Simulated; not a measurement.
All numbers below come from DFT PBE, scalar-relativistic, plane waves, PAW. Settings: cutoff 420 eV, Γ-centred meshes spaced at most about 0.3 Å⁻¹, and about 0.25 Å⁻¹ or finer for metals (2π included), Gaussian smearing. No spin polarisation in the final relaxations.

These are static total energies at zero pressure.

Two relaxed structures of SiC4:

1.

```xyz
5
Lattice="3.5470 0.0000 0.0000 0.0000 3.5470 0.0000 0.0000 0.0000 5.6238" Properties=species:S:1:pos:R:3 pbc="T T T"
Si    0.0000    0.0000    3.5931
C     0.0000    1.0499    5.3568
C     2.4971    0.0000    5.3568
C     0.0000    2.4971    5.3568
C     1.0499    0.0000    5.3568
```

2.

```xyz
10
Lattice="5.6543 0.0000 0.0000 0.0000 3.7868 0.0000 0.0000 0.0000 3.9198" Properties=species:S:1:pos:R:3 pbc="T T T"
Si    2.8271    0.0000    1.9599
Si    0.0000    0.0000    0.0000
C     4.9597    1.8934    1.9599
C     3.5217    1.8934    0.0000
C     4.2407    2.7474    2.9399
C     4.2407    1.0394    0.9800
C     1.4136    1.0394    0.9800
C     1.4136    2.7474    2.9399
C     2.1326    1.8934    0.0000
C     0.6946    1.8934    1.9599
```

Problem. Which is lower in energy, and by how much?

Solution. Cell 2 is lower, by 276 meV/atom. Cell 1 has space group P4mm (No. 99), 14.2 Å³/atom and no gap on its mesh; cell 2 has space group Pmna (No. 53), 8.4 Å³/atom and a gap of 0.37 eV. Cell 1 and cell 2 both hold C–C nets. Even the lower one lies +0.57 eV/atom against the reference forms of the elements (uncorrected), so neither is stable at this level. In cell 1, Si is surrounded by 4 C at 2.05 Å; around C lie 3 C at 1.45–1.48 Å and 1 Si at 2.05 Å. In cell 2, Si is surrounded by 4 C at 2.01 Å; around C on its first site lie 1 C at 1.39 Å and 2 C at 1.49 Å; C on its second site has 2 C at 1.49 Å and 2 Si at 2.01 Å. Both come from invented guesses.

Weakly bound directions are ill-defined at this level, which has no dispersion term (P4mm), and this can change margins and order among such cells. Kohn–Sham gaps at this level usually fall short of measured ones. The zero gap of P4mm may come from the functional, which often closes small gaps, or the cell may be a true semimetal. With atoms moved at random, P4mm came back. Other cells relaxed within their symmetry can be saddle points.

Pmna's advantage of 276 meV/atom probably comes from better-satisfied carbon valences. Its bond lengths suggest localised C=C pairs (1.39 Å) linked through saturated carbons that also bind Si. In P4mm, Si instead caps the four-membered rings of a flat carbon net from one side, much as in a pyramidane. This leaves ring strain and probably a lone pair on Si pointing into the open space between layers, which also accounts for the large volume.

The preferred cell is itself badly strained. Its Si lies on an inversion centre, with its four carbon neighbours in one plane rather than at the corners of a tetrahedron. Planar Si cannot form four full sp³ bonds and keeps a p orbital perpendicular to the plane, which fits the stretched Si–C contacts of 2.01 Å and may contribute to the small gap. Because that inversion centre forbids tetrahedral Si, a distortion that removes it could well lower the energy. The comparison therefore ranks two strained bonding patterns and does not identify the preferred structure of SiC4.

Time and hardware: of two of the runs behind this (PBE cell relaxation; inputs of 5 to 10 atoms), the shorter took 33 s of wall time and the longer 1.7 min, on one thread of Arm Neoverse V1. Launch command: `dft run input.yaml --threads 1 --pin off --max-ram 2560MiB --backend cpu --events-out ev --progress --plain --runs-dir out`. The hosts were shared, and the program was a development build.
